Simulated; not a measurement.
A relaxed cell of CoSi₈Ni₃ is given with its symmetry left out. The cell was found from a structure generator's guess, not taken from experiment.

These are results of DFT PBE, scalar-relativistic, plane waves, PAW, not measurements. Cutoff 420 eV, Γ-centred mesh, Gaussian smearing, no spin polarisation.

```
CELL_PARAMETERS angstrom
3.83678 0.00000 0.00000
0.00000 3.83678 0.00000
0.00000 0.00000 10.75346
ATOMIC_POSITIONS crystal
Co 0.50000 0.50000 0.50000
Si 0.50000 0.00000 0.87420
Si 0.00000 0.50000 0.12581
Si 0.50000 0.00000 0.37794
Si 0.00000 0.50000 0.62206
Si 0.50000 0.00000 0.12581
Si 0.00000 0.50000 0.37794
Si 0.50000 0.00000 0.62206
Si 0.00000 0.50000 0.87420
Ni 0.00000 0.00000 0.75156
Ni 0.50000 0.50000 0.00000
Ni 0.00000 0.00000 0.24844
```

Energies over the elements count from the elements' standard structures at the same level, with no fitted energy shifts.

(1) What space group does it have?

(2) What is its formation energy per atom?

(3) Is it a metal?

Answers

(1) P4/mmm (No. 123). Conventional cell: a = 3.837 Å, c = 10.753 Å. Around Co lie 8 Si at 2.32 Å; Si on its first site is surrounded by 4 Ni at 2.33–2.35 Å and 6 Si at 2.71 Å; Si on its second site has 2 Co at 2.32 Å, 2 Ni at 2.37 Å and 6 Si at 2.63–2.71 Å; around Ni on a site of symmetry 4mm lie 8 Si at 2.33–2.37 Å; 1 more site not described.

(2) −0.41 eV/atom. A negative formation energy is needed for stability but isn't enough: competing phases decide.

(3) Yes, bands cross the Fermi level on the 10×10×4 mesh.

The last run used a 10×10×4 mesh (in the run's order of axes) for its 12-atom cell and Gaussian smearing of 0.10 eV. Trial moments died out on the coarse mesh, so the last step has no spin; another magnetic start might hold. Symmetry constrained the relaxation, so the result can be a saddle point.

Wall time of the runs with 12 atoms in the input, where recorded: PBE single point (2 runs), 2.5 to 9.1 s each; PBE cell relaxation, 28 s. They ran on 4 threads of Arm Neoverse V2. Launch command: `dft run input.yaml --threads 4 --pin off --max-ram 8192MiB --backend cpu --events-out ev --progress --plain --runs-dir out`. The times give a sense of scale, and aren't a controlled comparison. The hosts were shared, so the times are rough. The program was a development build.
